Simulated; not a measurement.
Here is a calculation.

File input.yaml:

```yaml
crystal:
  lattice:
    - [2.8876551, 0.0, 0.0]
    - [0.0, 2.8876551, 0.0]
    - [0.0, 0.0, 3.9161309]
  atoms:
    - { symbol: Ga, position: [0.0, 0.0, 0.0] }
    - { symbol: F, position: [0.5, 0.5, 0.5] }
hamiltonian:
  xc: rpbe
  pseudopotentials: { kind: paw }
kpoints:
  mp_grid: { grid: [9, 9, 7] }
scf:
  occupations: { method: fermi_dirac, width: 0.05 }
output:
  forces: true
  stress: true
  eigenvalues: true
  write_density: true
  write_potential: true
  elf: true
  volumetric_format: npy
relax:
  f_tol: 0.01
  max_steps: 40
  cell: { stress_tol: 0.05 }
```

Potentials or basis: built-in PAW.

The run is started by

```console
$ dft run input.yaml --threads 2 --pin off --max-ram 5632MiB --backend cpu --events-out ev --progress --plain --runs-dir out
```

Problem. Estimate the space group after relaxing (to 0.05 Å).

Solution. Pm-3m (No. 221).

Problem. What does it give for the relaxed cell?

Solution. a = 3.238 Å, b = 3.238 Å, c = 3.244 Å, α = 90.00°, β = 90.00°, γ = 90.00°.

Problem. Predict the band gap on the k mesh.

Solution. 1.65 eV, indirect (least direct gap 1.93 eV).

Stress tensor (GPa, compression positive):
```
 0.04  0.00  0.00
 0.00  0.04  0.00
 0.00  0.00 -0.04
```

Caveat: odd divisions of the mesh miss points on the zone boundary, where band edges often lie, so the gap on the mesh can be too wide; the plane-wave basis is chosen anew once the cell has moved, so the energies of steps on either side of that aren't comparable; the pressure holds a Pulay correction of +0.3 GPa for the finite cutoff; the PAW data sets come from PBE, with cores solved anew for the run's functional, which leaves a small shift of forces and pressure. RPBE gaps usually lie below the measured ones, often by a third to a half.

Timing: the RPBE cell relaxation behind this (2 atoms in its input) took 11 s (wall time) on 2 threads of Arm Neoverse V2, with a peak memory of 0.31 GiB. The host was shared, and the program was a development build.
